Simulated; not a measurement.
All numbers below come from DFT PBE, scalar-relativistic, plane waves, PAW. All cells share a 420 eV cutoff and Γ-centred k meshes spaced at most about 0.3 Å⁻¹ (about 0.25 or finer for metals, 2π included). No spin polarisation.

Each guess is relaxed in cell and atoms at zero pressure, on a coarse mesh first where it starts far from rest and then on a converged one. The steps can't lower the symmetry of the start, but it can rise. Energies are static (0 K, no zero-point motion).

Two unrelaxed guesses for Hf3Al2N5:

A.

```xyz
10
Lattice="-1.7106 1.7106 12.0959 1.7106 -1.7106 12.0959 1.7106 1.7106 -12.0959" Properties=species:S:1:pos:R:3 pbc="T T T"
Hf    0.0000    0.0000   12.0959
Hf    0.0000    0.0000   16.9342
Hf    0.0000    0.0000    7.2575
Al    0.0000    0.0000   21.7726
Al    0.0000    0.0000    2.4192
N     0.0000    0.0000    0.0000
N     0.0000    0.0000   14.5150
N     0.0000    0.0000    4.8383
N     0.0000    0.0000   19.3534
N     0.0000    0.0000    9.6767
```

B.

```xyz
10
Lattice="1.7106 0.9876 13.9671 -1.7106 0.9876 13.9671 0.0000 -1.9752 13.9671" Properties=species:S:1:pos:R:3 pbc="T T T"
Hf    0.0000    0.0000    0.0000
Hf    0.0000    0.0000   25.1408
Hf    0.0000    0.0000   16.7605
Al    0.0000    0.0000    8.3803
Al    0.0000    0.0000   33.5210
N     0.0000    0.0000   12.5704
N     0.0000    0.0000   37.7112
N     0.0000    0.0000   20.9506
N     0.0000    0.0000    4.1901
N     0.0000    0.0000   29.3309
```

Task: Which guess leads to the lower structure, and by how much?

Result: B ends lower, by 74 meV/atom. A: I4/mmm at 14.2 Å³/atom → I4/mmm at 10.8 Å³/atom; B: R-3m at 14.2 Å³/atom → R-3m at 10.6 Å³/atom. Counting N atoms around Al and Hf (those within 1.25 times the shortest such distance or 1.15 times the sum of covalent radii, 1.27 where that leaves under three; a plus sign parts nearer from farther groups), the end of A has Hf 6, Al 1+5 and the end of B has Hf 6, Al 6. End of A. Conventional cell: a = 3.125 Å, c = 22.128 Å. Around Hf on a site of symmetry 4/mmm lie 6 N at 2.17–2.21 Å, 4 Hf at 3.12 Å and 8 Al at 3.14 Å; around Al lie 1 N at 1.93 Å, 5 N at 2.21–2.23 Å, 4 Al at 3.12 Å and 8 Hf at 3.14–3.15 Å; N on a site of symmetry 4mm has 1 Hf at 2.17 Å, 4 Al at 2.21 Å and 1 Hf at 2.30 Å; 3 more sites not described. End of B. Conventional cell: a = 3.082 Å, c = 38.542 Å. Around Hf on a site of symmetry -3m lie 6 N at 2.24 Å and 12 Hf at 3.08–3.22 Å; Al is surrounded by 6 N at 2.10–2.13 Å, 9 Al at 2.94–3.08 Å and 3 Hf at 3.13 Å; N on a site of symmetry 3m has 6 Hf at 2.22–2.24 Å; 3 more sites not described.

Ends held by symmetry can be saddle points. These runs have no spin–orbit coupling, which can matter for Hf.
